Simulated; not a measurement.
input.yaml

```yaml
crystal:
  lattice:
    - [-2.1625717616, 2.1625717616, 2.1625717616]
    - [2.1625717616, -2.1625717616, 2.1625717616]
    - [2.1625717616, 2.1625717616, -2.1625717616]
  atoms:
    - { symbol: Ca, position: [0.0, 0.0, 0.0] }
hamiltonian:
  xc: pbe
  pseudopotentials:
    kind: paw
    paw:
      Ca: "pseudopotentials/Ca.paw"
basis:
  ecutwfc: 420
  fft_grid_basis: typed
kpoints:
  mp_grid: { grid: [17, 17, 17], shift: [0, 0, 0] }
magnetization:
  spin_polarized: false
scf:
  occupations: { method: fermi_dirac, width: 0.1 }
output:
  stress: true
```

Terminal output

```
Engine: dft, x86_64-unknown-linux-gnu
Pseudopotentials: kind: paw
Pseudopotential: Ca, paw, valence charge 10, recommended cutoff 420 eV (normal) 
Functional definition: PBE
  parameter kappa = 0.804
  parameter beta = 0.06672455060314922
  exchange = pbe_x(kappa = kappa, mu = beta*pi^2/3)
  correlation = pbe_c(beta = beta)
Crystal: 1 atoms, lattice volume = 40.455 Å³
Basis set: ecut = 420 eV, 791 PW (Γ)
Bands: 9, of which v1, the nominal top of the filled ones, is band 5 counted from 1 (4 counted from 0)
Symmetry: 48 space group operations
Space group: Im-3m (ITA 229), of the structure as read, at distance tolerance 3.4e-5 Å
k-points: 165 of 4913
Non-local potential: Ca, projectors of the file, l = 0: 3, l = 1: 2, l = 2: 2
PAW form: soft (Blöchl's): semilocal exchange-correlation on the pseudo side does not see the compensation charge
PAW one-centre angular grid: Ca, 110 points (default); XC on 64 Gauss nodes
Initial density: superposition of atomic densities (neutral atoms: chi_scale 0, normalization atom), corrected by the library's trained network
Initial wavefunctions: pseudopotential atomic-orbital guess
Functional: x = pbe(κ = 0.804, μ = 0.2195149727645171), c = pbe(β = 0.06672455060314922)
SCF iter   1: F=—  HF=-1816.864946 eV  |F-HF|=—  |Δ(HF+E_count)|=         —  Δρ=9.72e-4  dr2=2.37e-4  ethr=1.77e-3  ⟨swp⟩=6.1  Hψ=12411  notcnv=0
SCF iter   2: F=—  HF=-1816.864999 eV  |F-HF|=—  |Δ(HF+E_count)|=   5.25e-5  Δρ=5.40e-4  dr2=7.30e-5  ethr=2.37e-6  ⟨swp⟩=2.2  Hψ=3571  notcnv=0
SCF iter   3: F=—  HF=-1816.865088 eV  |F-HF|=—  |Δ(HF+E_count)|=   8.86e-5  Δρ=1.16e-4  dr2=6.74e-6  ethr=7.30e-7  ⟨swp⟩=2.9  Hψ=2328  notcnv=0
SCF iter   4: F=—  HF=-1816.865089 eV  |F-HF|=—  |Δ(HF+E_count)|=   1.93e-6  Δρ=3.35e-5  dr2=3.99e-7  ethr=6.74e-8  ⟨swp⟩=2.1  Hψ=1744  notcnv=0
iter 5 did not close the SCF: its close was put off for the readings that it lacked (scf_convergence_deferred on its scf_iter line)
SCF iter   5: F=-1816.865090 eV  HF=-1816.865090 eV  |F-HF|=4.34e-9  |Δ(HF+E_count)|=   2.77e-7  Δρ=4.00e-6  dr2=5.81e-9  ethr=3.99e-9  ⟨swp⟩=2.0  Hψ=1678  notcnv=0
SCF iter   6: F=-1816.865090 eV  HF=-1816.865090 eV  |F-HF|=9.48e-11  |Δ(HF+E_count)|=   5.21e-9  Δρ=6.10e-7  dr2=1.45e-10  ethr=5.81e-11  ⟨swp⟩=1.1  Hψ=4678  notcnv=0
SCF 1 converged in 6 iterations: F = -1816.865090 eV  dr2 = 1.45e-10
SCF converged after 6 iterations
Free energy (F): -1816.865090 eV
Harris-Foulkes:  -1816.865090 eV  (|F-HF|=9.48e-11)
Internal energy: -1816.817316 eV  (E = F + TS)
E sigma→0 (E₀):  -1816.841203 eV
Entropy (-TS):   -0.047774 eV (-47.774 meV/atom)
Fermi energy:    5.277160 eV
--- Per-component energies (eV) ---
  E_band       = -171.350509
  E_kinetic    = 276.039179
  E_local      = -835.878667  (includes V_loc(G=0)·N_el)
  E_nonlocal   = 63.726837
  E_hartree    = 279.441228
  E_xc         = -136.073396
  E_vxc        = -169.624550  (∫ρ·V_xc dr)
  E_paw        = -858.269803  (= ΣΔE_a)
  E_vpaw       = -64.495956  (= ΣTr[D̂ρ^β])
  E_aug_tail   = -0.000006  (compensation charges beyond the density's cutoff)
  E_ewald      = -605.802688
  E_smearing   = -0.047774  (= −TS)
  E_closure    = -0.000000  (closes the sum)
  Σ components = -1816.865090   (vs F -1816.865090, Δ=0.00e0)
--- Stress (GPa, compression-positive) ---
        0.747698       0.000000       0.000000
        0.000000       0.747698       0.000000
       -0.000000       0.000000       0.747698
  P = ⅓ Tr σ = 0.7477 GPa (7.477 kbar)
```

Cost: the PBE equation of state behind this took 5.8 s (wall time) on one thread (processor not recorded). The program was a development build.
